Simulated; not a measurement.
# Equation of state of aluminium, diamond

All numbers below come from an electronic-structure code, DFT, revPBE, plane waves (420 eV) with PAW, scalar-relativistic. (PAW data from PBE, frozen cores regenerated.)

The cell is scaled uniformly from the relaxed one, with fractional coordinates and shape fixed. Energies are extrapolated to zero smearing, pressures are those at the given smearing. Magnetic state: spin not included.

```csv
V (Å³/atom),E − E₀ (meV/atom),P (GPa)
24.785,54.4,5.95
25.911,22.0,3.54
27.038,4.8,1.59
28.165,0.0,0.01
29.291,5.1,-1.27
30.418,18.3,-2.31
31.544,38.0,-3.14
```

(1) Fit a third-order Birch-Murnaghan equation.

Results:

(1) V₀ = 28.11 Å³/atom, B₀ = 36 GPa, B₀′ = 4.3.

Run times: 7 timed runs behind this (revPBE equation of state; inputs of 2 atoms) needed 1.1 to 1.5 s of wall time each (median 1.4 s), on 2 threads (processor not recorded). The program was a development build.
